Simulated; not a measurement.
Method: PBEsol, scalar-relativistic; collinear spin; PAW, 420 eV, 10×10×6 k-mesh, Gaussian smearing of 0.05 eV. The datasets are the program's generated set soft_2.

A compound XI2 has these computed properties.

| Quantity | Value |
| --- | --- |
| Space group | P-3m1 (No. 164) |
| Conventional cell | a = 4.092 Å, b = 4.092 Å, c = 5.602 Å, α = 90.00°, β = 90.00°, γ = 120.00° |
| Volume | 27.08 Å³/atom |
| Band gap | zero (metallic) |
| Density of states at the Fermi level | 1.0 states/(eV·atom) |
| Magnetic state | non-magnetic (the starting moments died out) |
| Site spin moments | none |
| Formation energy from the elements (0 K, uncorrected) | 0.07 eV/atom (unstable against the elements) |

Sites: X on 1a, I on 2d.

Task: Which element is X?
A. Pt
B. Hg
C. Ir
D. Os

Result: A. X is Pt, so the compound is PtI2.

This is a trial structure made by placing the elements on a prototype's sites, so it needn't be the stable form.

Spin–orbit coupling, which matters for such heavy elements, is left out. The starting moments died out; a magnetic state reached from other starts isn't excluded. The structure is layered, and this functional has no dispersion term, so the layers' spacing is poorly fixed, often too long, and so is what hangs on it. Compounds of this kind are often insulators, so the metal found may come from the functional, which lacks a U or exact exchange, or from the structure.

Time and hardware: the run behind this (3 atoms in its input, 3 SCF iterations) needed 40 s (wall time) on 4 threads (processor not recorded). Launch command: `dft run input.yaml --threads 4 --pin off --max-ram 4096MiB --backend cpu --events-out ev --progress --plain --runs-dir out`. The program was a development build.
